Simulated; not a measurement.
# GdCu2Si2: single point, PBE, ferromagnetic start (computed with an electronic-structure code, plane waves, PAW)

```cif
data_structure
_symmetry_space_group_name_H-M 'P 1'
_symmetry_Int_Tables_number 1
_cell_length_a 5.6611
_cell_length_b 5.6611
_cell_length_c 5.6611
_cell_angle_alpha 139.154
_cell_angle_beta 139.154
_cell_angle_gamma 59.141
_cell_volume 76.86
loop_
_atom_site_label
_atom_site_type_symbol
_atom_site_fract_x
_atom_site_fract_y
_atom_site_fract_z
_atom_site_occupancy
Gd1 Gd 0.00000 0.00000 0.00000 1
Cu1 Cu 0.75000 0.25000 0.50000 1
Cu2 Cu 0.25000 0.75000 0.50000 1
Si1 Si 0.38140 0.38140 0.00000 1
Si2 Si 0.61860 0.61860 0.00000 1
```

Launched as:

```bash
dft run input.yaml --threads 8 --pin off --max-ram 12288MiB --backend cpu --events-out ev --progress --plain --runs-dir out
```

Input file:

```yaml
crystal:
  lattice:
    - [-1.9754365213, 1.9754365213, 4.9237325485]
    - [1.9754365213, -1.9754365213, 4.9237325485]
    - [1.9754365213, 1.9754365213, -4.9237325485]
  atoms:
    - { symbol: Gd, position: [0.0, 0.0, 0.0], spin: 7.0 }
    - { symbol: Cu, position: [0.75, 0.25, 0.5] }
    - { symbol: Cu, position: [0.25, 0.75, 0.5] }
    - { symbol: Si, position: [0.381398267, 0.381398267, 0.0] }
    - { symbol: Si, position: [0.618601733, 0.618601733, 0.0] }
basis:
  ecutwfc: 420
  ecutrho_ratio: 4
kpoints:
  mp_grid: { grid: [6, 6, 6] }
hamiltonian:
  xc: pbe
scf:
  occupations: { method: gaussian, width: 0.05 }
output:
  forces: true
  stress: true
  eigenvalues: true
  populations: true
  hubbard: { sites: [{ species: Gd, l: f }] }
  write_density: true
  write_potential: true
  elf: true
  volumetric_format: npy
magnetization:
  spin_polarized: true
```

Output (shortened):

```
Gd: projections on atomic orbitals take those of the free atom [Kr 4d10] 4f7 5s2 5p6 5d1 6s2, of charge +0.00 (hamiltonian.pseudopotentials.projection_atoms); the dataset's partial waves leave at most 2.5e-4 of an orbital's norm unspanned inside its sphere
Engine: dft, aarch64-unknown-linux-gnu
Crystal: 5 atoms, lattice volume = 76.857 Å³
Basis set: ecut = 420 eV, 1517 PW (Γ), exchange–correlation on 80×80×80 points (8 copies of the dense FFT grid, shifted against one another)
Symmetry: 16 space group operations
Space group: I4/mmm (ITA 139), of the structure as read, at distance tolerance 4.3e-5 Å
Magnetic group: BNS 139.531 (UNI 1191), of the structure as read, at distance tolerance 4.3e-5 Å
k-points: 30 of 216
Starting moments: Σ|m| = 7 μB on 1 of 5 sites
Initial wavefunctions: pseudopotential atomic-orbital guess
[…]
Free energy (F): -23857.157567 eV
Harris-Foulkes:  -23857.157567 eV  (|F-HF|=4.80e-8)
Internal energy: -23857.155341 eV  (E = F + TS)
E sigma→0 (E₀):  -23857.156454 eV
Entropy (-TS):   -0.002226 eV (-0.445 meV/atom)
Fermi energy:    14.452312 eV
--- Forces (eV/Å), atoms counted from 1 ---
  atom   1  Gd    -0.00000000     0.00000000     0.00000000
  atom   2  Cu     0.00000000     0.00000000    -0.00000000
  atom   3  Cu    -0.00000000     0.00000000     0.00000000
  atom   4  Si     0.00000000     0.00000000    -0.08368738
  atom   5  Si    -0.00000000    -0.00000000     0.08368738
--- Stress (GPa, compression-positive) ---
        5.525723      -0.000000       0.000000
       -0.000000       5.525723      -0.000000
        0.000000      -0.000000       4.822469
  P = ⅓ Tr σ = 5.2913 GPa (52.913 kbar)
--- Löwdin populations: 5 sites ---
  site symbol       q [e]    m [muB]
     0     Gd     17.9849     7.0920
     1     Cu     18.3079    -0.0065
     2     Cu     18.3079    -0.0065
     3     Si      4.4963    -0.0450
     4     Si      4.4963    -0.0450
  spilling = 0.006357 (of n_electrons = 64.000000)
--- Occupation matrices: 1 shell (Löwdin-built; ε = 2.00e-2, provisional) ---
  Gd0 f_4F: site group D4h (4/mmm)
  Gd0 f_4F up     Tr n = 6.9902  λ = 0.997 0.998 0.998 0.999 0.999 0.999 0.999  [7× z3 0.14 Eu(0.57)]
  Gd0 f_4F dn     Tr n = 0.1252  λ = 0.009 0.009 0.016 0.020 0.020 0.026 0.026  [7× z3 0.14 Eu(0.57)]
  Tr n, λ and their labels are of the run-group-symmetrised matrices; stabiliser: 16 of 32 elements of G0×{1,Θ} (closed), max defect 4.1e-15 at τ = 4.2e-3
```

In short: gap on the mesh zero (metallic on this mesh); pressure 5.3 GPa; largest spin moment of an atom 6.96 μB, counted in the atom's sphere (Löwdin populations divide the density otherwise).

Time: 4 s on 8 threads of Arm Neoverse V2, on a shared host, peak memory 0.64 GiB.

Caveats: only parallel moments were run, and the real order may differ; spin–orbit coupling is left out; the cell was built on a prototype listed for this compound, which may not be its ambient form.
